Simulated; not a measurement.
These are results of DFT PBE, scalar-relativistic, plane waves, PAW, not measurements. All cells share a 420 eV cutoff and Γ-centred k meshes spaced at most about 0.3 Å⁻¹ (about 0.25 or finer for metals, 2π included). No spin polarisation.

All energies are static (0 K, no zero-point motion).

Compare these two cells of ScS4, each relaxed at this level.

A.

```
Sc S
1.0
     7.20561    0.00000    0.00000
     0.00000    7.20561    0.00000
     0.00000    0.00000    6.78236
Sc S
2 8
Direct
  0.00000 0.00000 0.75000
  0.00000 0.00000 0.25000
  0.72899 0.93186 0.00000
  0.93186 0.72899 0.00000
  0.06814 0.72899 0.50000
  0.27101 0.93186 0.50000
  0.93186 0.27101 0.50000
  0.72899 0.06814 0.50000
  0.27101 0.06814 0.00000
  0.06814 0.27101 0.00000
```

B.

```
Sc S
1.0
     5.43739    0.00000    0.00000
     0.00000    5.43739    0.00000
     0.00000    0.00000    6.90269
Sc S
2 8
Direct
  0.00000 0.00000 0.25000
  0.00000 0.00000 0.75000
  0.13106 0.36069 0.00000
  0.63931 0.13106 0.00000
  0.86894 0.63931 0.00000
  0.36069 0.86894 0.00000
  0.86894 0.36069 0.50000
  0.36069 0.13106 0.50000
  0.13106 0.63931 0.50000
  0.63931 0.86894 0.50000
```

**Question.** Which form is favoured at zero pressure, and by what margin per atom?

**Answer.** They are level within the accuracy (2 meV/atom apart, with A the lower in these runs). A has space group P4_2/mcm (No. 132), 35.2 Å³/atom and no gap on its mesh; B has space group P4/mcc (No. 124), 20.4 Å³/atom and no gap. A and B both hold S–S pairs. In A, around Sc lie 8 S at 2.63 Å and 2 Sc at 3.39 Å; S has 1 S at 2.07 Å and 2 Sc at 2.63 Å. In B, Sc is surrounded by 8 S at 2.71 Å; S is surrounded by 1 S at 2.08 Å and 2 Sc at 2.71 Å. Both come from invented guesses. The lowest form computed isn't among them: it has space group P4/nbm (No. 125), 22.2 Å³/atom and lies 6 meV/atom below the best shown.

The k mesh leaves some 4 meV/atom of noise in the energy of each metallic cell. Weakly bound directions are ill-defined at this level, which has no dispersion term (P4_2/mcm), and this can change margins and order among such cells. Cells relaxed within their symmetry can be saddle points. Some structure types and database cells were kept out of the candidates from the start, so a known form may be missing.
